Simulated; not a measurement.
Polymorphs of Ba₂Yb₂Si

Computed with DFT PBE, scalar-relativistic, plane waves, PAW. Settings: cutoff 420 eV, Γ-centred meshes spaced at most about 0.3 Å⁻¹, and about 0.25 Å⁻¹ or finer for metals (2π included), Gaussian smearing. No spin polarisation.

The zero of energy is the elements' standard structures at the same level; no fitted shifts are applied.

Temperature and zero-point effects are left out. Only the structures computed here compete, so a lower one can exist. The 4f shell of Yb is treated without a Hubbard U.

Invented guesses were relaxed alike, and ends that match in structure were merged. ΔE counts from the first row. Coordination counts Ba or Yb atoms around Si (for each partner element, those within 1.25 times its shortest distance or 1.15 times the sum of covalent radii, where it is the nearest in units of that sum or under 1.3). The ends were matched against large subsets of the Crystallography Open Database and the Materials Project, so a missing match doesn't prove that a structure is unreported.

| # | reached from | type and space group | atoms | Å³/atom | coordination | ΔE (meV/atom) | gap on mesh (eV) | in databases |
| --- | --- | --- | --- | --- | --- | --- | --- | --- |
| 1 | random cell | P-3m1 (No. 164) | 5 | 44.7 | Si 6 | 0 | 0.00 | no match |
| 2 | DyCo2B2 type (I4/mmm) | I4/mmm (No. 139) | 5 | 42.2 | Si 8 | 42 | 0.00 | no match |
| 3 | random cell | P6/mmm (No. 191) | 5 | 56.8 | Si 8 | 151 | 0.00 | no match |
| 4 | YGe2Ru2 type (I4/mmm) | I4/mmm (No. 139) | 5 | 37.8 | Si 8 | 373 | 0.00 | no match |

The lowest: Space group P-3m1 (No. 164), trigonal, a = 5.472 Å, c = 8.619 Å. Ba is surrounded by 3 Si at 3.35 Å, 3 Yb at 3.82 Å, 3 Ba at 3.86 Å and 2 Yb at 4.26–4.36 Å; Yb is surrounded by 3 Yb at 3.81 Å, 3 Ba at 3.82 Å, 2 Ba at 4.26–4.36 Å and 3 Si at 4.53 Å; Si has 6 Ba at 3.35 Å and 6 Yb at 4.53 Å. Its energy over the elements is +0.20 eV/atom. It can't be a ground state, since the elements alone are lower. An observed structure of this formula, if there is one, may be missing.

```
Ba Yb Si
1.0
     5.47223    0.00000    0.00000
    -2.73611    4.73909    0.00000
     0.00000    0.00000    8.61941
Ba Yb Si
2 2 1
Direct
  0.33333 0.66667 0.87129
  0.66667 0.33333 0.12871
  0.33333 0.66667 0.37696
  0.66667 0.33333 0.62304
  0.00000 0.00000 0.00000
```

The second: Space group I4/mmm (No. 139), tetragonal, a = 4.453 Å, c = 21.296 Å. Ba is surrounded by 1 Ba at 3.48 Å, 4 Si at 3.60 Å, 4 Yb at 4.22 Å and 4 Ba at 4.45 Å; Yb is surrounded by 4 Yb at 3.15 Å and 4 Ba at 4.22 Å; around Si lie 8 Ba at 3.60 Å and 4 Si at 4.45 Å. Counting Ba or Yb atoms around Si, the first has Si 6 and the second has Si 8. Cells relaxed within their symmetry can be saddle points. Some types were kept out of the candidates beforehand, so the set may lack a known form.
